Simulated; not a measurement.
Crystal: AlP.

```xyz
2
Lattice="3.5592 0.0000 0.0000 0.0000 3.5592 0.0000 0.0000 0.0000 3.5592" Properties=species:S:1:pos:R:3 pbc="T T T"
Al    1.7796    1.7796    1.7796
P     0.0000    0.0000    0.0000
```

The cell was built by a generator and needn't be a form met in nature.

* Program: an electronic-structure code
* Task: relaxation of cell and atoms
* Functional: PBE
* Potentials or basis: built-in PAW
* Cutoff: 420 eV (not typed: the program's choice for these potentials)
* k mesh: 8 × 8 × 8
* Occupations: fermi-dirac, width 0.05 eV
* Spin: no spin polarisation

At the start: volume 22.54 Å³/atom.

How do energy, volume and symmetry change on relaxing?

It ends after 7 steps and the volume is 15.16 Å³/atom (-32.7 %); space group Pm-3m (No. 221, to 0.05 Å).

Step by step:
| step | energy change (eV) | largest force (eV/Å) | volume (Å³) |
| --- | --- | --- | --- |
| 1 | 0.0000 | 0.0000 | 45.09 |
| 2 | -0.5530 | 0.0000 | 38.81 |
| 3 | -0.9275 | 0.0000 | 33.14 |
| 4 | -0.9575 | 0.0000 | 28.48 |
| 5 | -0.9928 | 0.0000 | 30.24 |
| 6 | -0.9929 | 0.0000 | 30.33 |
| 7 | -0.9921 | 0.0000 | 30.33 |

Final structure:
```
CELL_PARAMETERS angstrom
3.11855 0.00000 0.00000
0.00000 3.11855 0.00000
0.00000 0.00000 3.11855
ATOMIC_POSITIONS crystal
Al 0.50000 0.50000 0.50000
P 0.00000 0.00000 0.00000
```

Caveat: the volume moved by over 15 %; the plane-wave basis is chosen anew once the cell has moved, so the energies of steps on either side of that aren't comparable.

Cost: the PBE cell relaxation behind this (2 atoms in its input) took 8 s (wall time) on 2 threads of Intel Xeon at 2.7 GHz, with a peak memory of 0.33 GiB. Command: `dft run input.yaml --threads 2 --pin off --max-ram 5632MiB --backend cpu --events-out ev --progress --plain --runs-dir out`. The host was shared with other jobs. The program was a development build.
